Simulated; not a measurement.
All numbers below come from DFT PBE, scalar-relativistic, plane waves, PAW. Several structures of Ga3SbN2 were relaxed, and the powder pattern of one of them was computed from 10° to 70° in 2θ (λ = 1.5406 Å; lines under 1 % are left out).

Cu Kα1 powder pattern (kinematic, no thermal factors).
```json
{"2θ (°)": "17.52", "relative intensity": "5"}
{"2θ (°)": "30.22", "relative intensity": "2"}
{"2θ (°)": "30.59", "relative intensity": "8"}
{"2θ (°)": "35.15", "relative intensity": "62"}
{"2θ (°)": "35.47", "relative intensity": "100"}
{"2θ (°)": "43.54", "relative intensity": "50"}
{"2θ (°)": "47.27", "relative intensity": "10"}
{"2θ (°)": "47.53", "relative intensity": "1"}
{"2θ (°)": "54.38", "relative intensity": "1"}
{"2θ (°)": "57.37", "relative intensity": "31"}
{"2θ (°)": "62.85", "relative intensity": "7"}
{"2θ (°)": "63.48", "relative intensity": "15"}
{"2θ (°)": "63.69", "relative intensity": "21"}
```

Question: Which structure gives it?
A. Space group R-3m (No. 166), trigonal, a = 5.831 Å, c = 14.246 Å. Ga is surrounded by 2 N at 1.95 Å, 2 Sb at 2.91 Å and 4 Ga at 2.92 Å; Sb is surrounded by 6 Ga at 2.91 Å, 2 N at 3.36 Å and 6 N at 3.64 Å; around N lie 3 Ga at 1.95 Å, 1 Sb at 3.36 Å and 3 Sb at 3.64 Å.
B. Space group P6/mmm (No. 191), hexagonal, a = 5.840 Å, c = 2.955 Å. Ga is surrounded by 4 N at 2.24 Å, 6 Ga at 2.92–2.95 Å and 4 Sb at 3.27 Å; around Sb lie 2 Sb at 2.95 Å, 12 Ga at 3.27 Å and 6 N at 3.37 Å; N is surrounded by 6 Ga at 2.24 Å, 2 N at 2.95 Å, 3 Sb at 3.37 Å and 3 N at 3.37 Å.
C. Space group P4/mmm (No. 123), tetragonal, a = 2.917 Å, c = 10.879 Å. Ga on a site of symmetry 4mm has 4 N at 2.14 Å and 1 Ga at 2.58 Å; Sb is surrounded by 2 N at 2.28 Å and 4 Sb at 2.92 Å; N has 4 Ga at 2.14 Å and 1 Sb at 2.28 Å; 1 more site not described.

Answer: B. Its strongest line, at 2θ = 35.47°, has d = λ/(2 sin θ) = 2.529 Å and is the (2 0 0) reflection of the conventional P6/mmm cell with a = 5.840 Å, c = 2.955 Å. The others have their strongest lines at 18.6° (A); 31.7° (C).

The cells needn't be stable.
